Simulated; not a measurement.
The calculation used an electronic-structure code, DFT PBE, scalar-relativistic, plane waves, PAW. Settings: cutoff 420 eV, Γ-centred meshes spaced at most about 0.3 Å⁻¹, and about 0.25 Å⁻¹ or finer for metals (2π included), Gaussian smearing. No spin polarisation.

These are static total energies at zero pressure.

Problem. Order these relaxed structures of CdTeS₄ by energy, lowest first, with the energy over the lowest of them.
A.

```xyz
6
Lattice="5.1660 0.0000 0.0000 -2.5830 4.4739 0.0000 0.0000 0.0000 7.6518" Properties=species:S:1:pos:R:3 pbc="T T T"
Cd    0.0000    0.0000    0.0000
Te    2.5830    1.4913    0.0000
S     0.0000    2.9826    0.0000
S     0.0000    1.7825    3.8259
S     1.0393    3.5827    3.8259
S    -1.0393    3.5827    3.8259
```

B.

```xyz
6
Lattice="-3.0057 3.0057 3.7340 3.0057 -3.0057 3.7340 3.0057 3.0057 -3.7340" Properties=species:S:1:pos:R:3 pbc="T T T"
Cd    0.0000    0.0000    0.0000
Te    0.0000    0.0000    3.7340
S     1.5029    1.5029    1.8670
S     1.5029    1.5029   -1.8670
S    -1.5029    1.5029    1.8670
S     1.5029   -1.5029    1.8670
```

C.

```xyz
6
Lattice="6.9692 0.0000 0.0000 -3.4846 6.0355 0.0000 0.0000 0.0000 3.3992" Properties=species:S:1:pos:R:3 pbc="T T T"
Cd    0.0000    0.0000    0.0000
Te    0.0000    4.0237    0.0000
S     3.4846    2.0118    0.0000
S     5.1604    2.9794    1.6996
S     1.8088    2.9794    1.6996
S     3.4846    0.0768    1.6996
```

D.

```xyz
6
Lattice="0.0000 3.9148 3.9148 3.9148 0.0000 3.9148 3.9148 3.9148 0.0000" Properties=species:S:1:pos:R:3 pbc="T T T"
Cd    5.8723    5.8723    5.8723
Te    0.0000    0.0000    0.0000
S     4.8213    3.0084    4.8213
S     4.8213    4.8213    3.0084
S     3.0084    3.0084    3.0084
S     3.0084    4.8213    4.8213
```

Solution. B (0 meV/atom), A (57 meV/atom), C (86 meV/atom), D (443 meV/atom). Forms: B I4/mmm; A P-6m2; C P-6m2; D F-43m. A holds S–S units of three or more atoms (shortest 2.08 Å) (bonds between like non-metal atoms; other contacts aren't counted). All come from invented guesses. The lowest form computed isn't among them: it has space group P-6m2 (No. 187), 24.7 Å³/atom and lies 136 meV/atom below the best shown. Even the lowest of the cells shown lies +0.38 eV/atom against the elements.

The k mesh leaves some 4 meV/atom of noise in the energy of each metallic cell. No dispersion correction is applied, so the spacing and binding between layers, chains or molecules are poorly described (P-6m2 at 29.5 Å³/atom), and this can change margins and order among such cells. These runs have no spin–orbit coupling, which can matter for Te. Cells relaxed within their symmetry can be saddle points. Some structure types and database cells were kept out of the candidates from the start, so a known form may be missing.
